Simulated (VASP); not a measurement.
# Al: convergence, density of states at the Fermi level

Al, Fm-3m (no. 225), 1 atom in the cell. R2SCAN, density of states on a second, denser mesh; PAW potentials Al (PBE set). VASP 6.6.1.

Wanted: states at the Fermi level within 5 %; Fermi level on the dense mesh within 0.02 eV.

States at the Fermi level: still moves by 4.4 % in the last step of the KSPACING_OPT series, so the true value can lie outside the tolerance.

POSCAR:
```
Al
1.0
    0.0000000000      2.0248050000      2.0248050000
    2.0248050000      0.0000000000      2.0248050000
    2.0248050000      2.0248050000      0.0000000000
Al
1
Direct
    0.0000000000      0.0000000000      0.0000000000
```

The series start from KSPACING_OPT: 0.16; k mesh: 9 × 9 × 9; Cutoff ENCUT (eV): 400; NEDOS: 3001. Each series keeps the choices made before it, and each single choice may use up half of a tolerance.

## KSPACING_OPT

| KSPACING_OPT | States at the Fermi level (states/eV/atom) | Fermi level on the dense mesh (eV) | Time (s) |
|---|---|---|---|
| 0.4 | 0.301 | 8.013 | 21 |
| 0.25 | 0.3072 | 7.999 | 25 |
| 0.16 | 0.3231 | 7.991 | 43 |
| 0.1 | 0.3625 | 7.985 | 88 |
| 0.065 (reference) | 0.3793 | 7.978 | 240 |

Chosen: 0.065; the next looser run is off by more than half of the tolerance, so convergence isn't shown beyond this value.

## k mesh

| k mesh | States at the Fermi level (states/eV/atom) | Fermi level on the dense mesh (eV) |
|---|---|---|
| 6 × 6 × 6 | 0.3792 | 7.978 |
| 9 × 9 × 9 | 0.3793 | 7.978 |
| 14 × 14 × 14 (reference) | 0.3792 | 7.978 |

Chosen: 6 × 6 × 6, the loosest value from which every tighter one stays within half of the tolerance.

## Cutoff ENCUT (eV)

| Cutoff ENCUT (eV) | States at the Fermi level (states/eV/atom) | Fermi level on the dense mesh (eV) |
|---|---|---|
| 300 | 0.3791 | 7.980 |
| 400 | 0.3792 | 7.978 |
| 500 | 0.3792 | 7.977 |
| 700 (reference) | 0.3792 | 7.977 |

Chosen: 300.

## NEDOS

| NEDOS | States at the Fermi level (states/eV/atom) | Fermi level on the dense mesh (eV) | Time (s) |
|---|---|---|---|
| 301 | 0.3776 | 7.977 | 64 |
| 1001 | 0.3782 | 7.979 | 83 |
| 3001 (reference) | 0.3791 | 7.980 | 84 |

Chosen: 301.

## All choices together

| Input | States at the Fermi level (states/eV/atom) | Fermi level on the dense mesh (eV) | Time (s) |
|---|---|---|---|
| program defaults, k points 0.5 per Å apart (naive) | 0.2769 | 8.424 | 1.8 |
| chosen settings | 0.3776 | 7.977 | 64 |
| reference settings throughout | 0.3792 | 7.978 | 751 |

The chosen settings stay within the tolerance of the reference run, but the reference itself isn't shown to be converged in: KSPACING_OPT.

## The input

INCAR:
```
SYSTEM = Al
PREC     = Accurate       ! precision mode
ENCUT    = 300            ! plane-wave cutoff, eV
EDIFF    = 1E-6           ! SCF threshold, eV
ISMEAR   = -5             ! smearing method
SIGMA    = 0.05           ! smearing width, eV
LASPH    = .TRUE.         ! aspherical terms in the spheres
LREAL    = .FALSE.        ! projectors in reciprocal space
ALGO     = Normal         ! electronic algorithm
NELM     = 120            ! most SCF steps
LWAVE    = .FALSE.        ! write WAVECAR
LCHARG   = .FALSE.        ! write CHGCAR
NBANDS   = 10             ! bands
KPAR     = 2            
METAGGA  = R2SCAN         ! meta-GGA
LMIXTAU  = .TRUE.       
NEDOS    = 301            ! points of the DOS
KSPACING_OPT= 0.065         
```

KPOINTS:
```
Automatic mesh
0
Gamma
  6 6 6
  0 0 0
```

Commands:
```
cat potpaw_PBE.64/Al/POTCAR > POTCAR
mpirun -np 2 vasp_std > vasp.out
```

The chosen input took VASP 6.6.1 64 s on 2 cores (Intel Xeon Platinum 8259CL @ 2.50GHz (Skylake/Cascade Lake)), a shared host.

## An input that fails: no diagonalisation on the second mesh

It runs to its end, but against the unchanged starting input it is off by 30 % in the states at the Fermi level, 11.107 eV in the Fermi level on the dense mesh.

Changes against the starting input:
```
+ KPOINTS_OPT_MODE = 0
```
